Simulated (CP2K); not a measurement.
## AgRhO₂: one setting at a time in CP2K

Simulated with CP2K 2026.2. This is a test of settings. The cell was built from a prototype and was relaxed with r2SCAN in plane waves (unnamed code). It may be hypothetical. All runs are without spin polarisation.

The symmetry is R-3m (No. 166, trigonal); a = 3.074 Å, c = 18.686 Å in the conventional setting, 12.75 Å³ an atom. Around Ag lie 2 O at 2.10 Å; around Rh lie 6 O at 2.04 Å; around O lie 3 Rh at 2.04 Å and 1 Ag at 2.10 Å.

The base run uses PBE in the SZV-MOLOPT-SR basis.

```
&GLOBAL
 PROJECT run
 RUN_TYPE ENERGY_FORCE
 PRINT_LEVEL LOW
&END GLOBAL
&FORCE_EVAL
 METHOD QS
 STRESS_TENSOR ANALYTICAL
 &DFT
  BASIS_SET_FILE_NAME BASIS_MOLOPT
  POTENTIAL_FILE_NAME GTH_POTENTIALS
  &QS
   EXTRAPOLATION USE_GUESS
  &END QS
  &MGRID
   CUTOFF 500
   REL_CUTOFF 50
  &END MGRID
  &XC
   &XC_FUNCTIONAL PBE
   &END XC_FUNCTIONAL
  &END XC
  &KPOINTS
   SCHEME MONKHORST-PACK 5 5 5
   SYMMETRY F
   FULL_GRID F
  &END KPOINTS
  &SCF
   ADDED_MOS 10
   EPS_SCF 1e-6
   MAX_SCF 80
   &DIAGONALIZATION
   &END DIAGONALIZATION
   &MIXING
    METHOD BROYDEN_MIXING
    ALPHA 0.3
   &END MIXING
   &SMEAR
    METHOD FERMI_DIRAC
    ELECTRONIC_TEMPERATURE [K] 232
   &END SMEAR
   &PRINT
    &ITERATION_INFO
    &END ITERATION_INFO
   &END PRINT
  &END SCF
  &PRINT
   &BAND_STRUCTURE
    FILE_NAME bands.bs
    ADDED_MOS 6
    &KPOINT_SET
     UNITS B_VECTOR
     SPECIAL_POINT 0.00000000 0.00000000 0.00000000
     NPOINTS 0
    &END KPOINT_SET
    &KPOINT_SET
     UNITS B_VECTOR
     SPECIAL_POINT 0.50000000 0.50000000 0.50000000
     NPOINTS 0
    &END KPOINT_SET
    &KPOINT_SET
     UNITS B_VECTOR
     SPECIAL_POINT 0.81979803 0.18020197 0.50000000
     NPOINTS 0
    &END KPOINT_SET
    &KPOINT_SET
     UNITS B_VECTOR
     SPECIAL_POINT 0.50000000 -0.18020197 0.18020197
     NPOINTS 0
    &END KPOINT_SET
    &KPOINT_SET
     UNITS B_VECTOR
     SPECIAL_POINT 0.50000000 0.00000000 0.00000000
     NPOINTS 0
    &END KPOINT_SET
    &KPOINT_SET
     UNITS B_VECTOR
     SPECIAL_POINT 0.34010098 -0.34010098 0.00000000
     NPOINTS 0
    &END KPOINT_SET
    &KPOINT_SET
     UNITS B_VECTOR
     SPECIAL_POINT 0.65989902 0.00000000 0.34010098
     NPOINTS 0
    &END KPOINT_SET
    &KPOINT_SET
     UNITS B_VECTOR
     SPECIAL_POINT 0.50000000 0.00000000 0.50000000
     NPOINTS 0
    &END KPOINT_SET
    &KPOINT_SET
     UNITS B_VECTOR
     SPECIAL_POINT -0.01041700 0.35416700 -0.36979200
     NPOINTS 0
    &END KPOINT_SET
    &KPOINT_SET
     UNITS B_VECTOR
     SPECIAL_POINT 0.09635400 0.41406200 0.41406200
     NPOINTS 0
    &END KPOINT_SET
    &KPOINT_SET
     UNITS B_VECTOR
     SPECIAL_POINT 0.10000000 0.40000000 0.40000000
     NPOINTS 0
    &END KPOINT_SET
   &END BAND_STRUCTURE
  &END PRINT
 &END DFT
 &SUBSYS
  &CELL
   A 6.47672925 0.00000000 0.00000000
   B 5.74701071 2.98661844 0.00000000
   C 5.74701071 1.40416339 2.63594667
  &END CELL
  &COORD
   SCALED
   Ag -0.00000000 -0.00000000 -0.00000000
   Rh 0.50000000 0.50000000 0.50000000
   O 0.11257941 0.11257941 0.11257941
   O 0.88742059 0.88742059 0.88742059
  &END COORD
  &KIND Ag
   BASIS_SET SZV-MOLOPT-SR-GTH
   POTENTIAL GTH-PBE
  &END KIND
  &KIND Rh
   BASIS_SET SZV-MOLOPT-SR-GTH
   POTENTIAL GTH-PBE
  &END KIND
  &KIND O
   BASIS_SET SZV-MOLOPT-SR-GTH
   POTENTIAL GTH-PBE
  &END KIND
 &END SUBSYS
 &PRINT
  &STRESS_TENSOR
  &END STRESS_TENSOR
  &FORCES
  &END FORCES
 &END PRINT
&END FORCE_EVAL
```

Command: `cp2k.psmp -i run.inp`. It took 35 s on 2 threads of Arm Neoverse V1, with other jobs on the host, peak memory 0.54 GiB.

It converged with a gap of 0.70 eV and a pressure of 15.14 GPa (positive in compression). Pressures on CP2K's grid carry noise of some tenths of a GPa.

Each further run moved one setting: CUTOFF (density grid cutoff in Ry); ELECTRONIC_TEMPERATURE (smearing temperature in K); XC_FUNCTIONAL (functional, with the PBE potentials kept); KPOINTS (Monkhorst-Pack mesh). Changes are from the base run, which isn't itself converged in every setting; energies of another Hamiltonian, functional, basis or charge aren't compared, and those at a high electronic temperature are mostly its entropy term. CP2K's gap is over the listed points.

```
                      setting  how it ended  gap change (eV)  energy change (meV/atom)  pressure change (GPa)  time (s)
                CUTOFF = 1000     converged             0.00                      -0.3                   0.00        56
ELECTRONIC_TEMPERATURE = 3000     converged             0.01                      -7.0                   0.47        33
           XC_FUNCTIONAL = BP     converged             0.03                         –                   0.07        34
              KPOINTS = 4x4x4     converged             0.00                       0.7                   0.33        34
              KPOINTS = 3x3x3     converged             0.01                       8.5                  -1.02        34
CUTOFF = 60 (poor on purpose)     converged            -0.10                    -100.6                 -24.01        23
```

CUTOFF = 1000 changes nothing that matters here.

The runs are scalar-relativistic, without spin-orbit coupling.
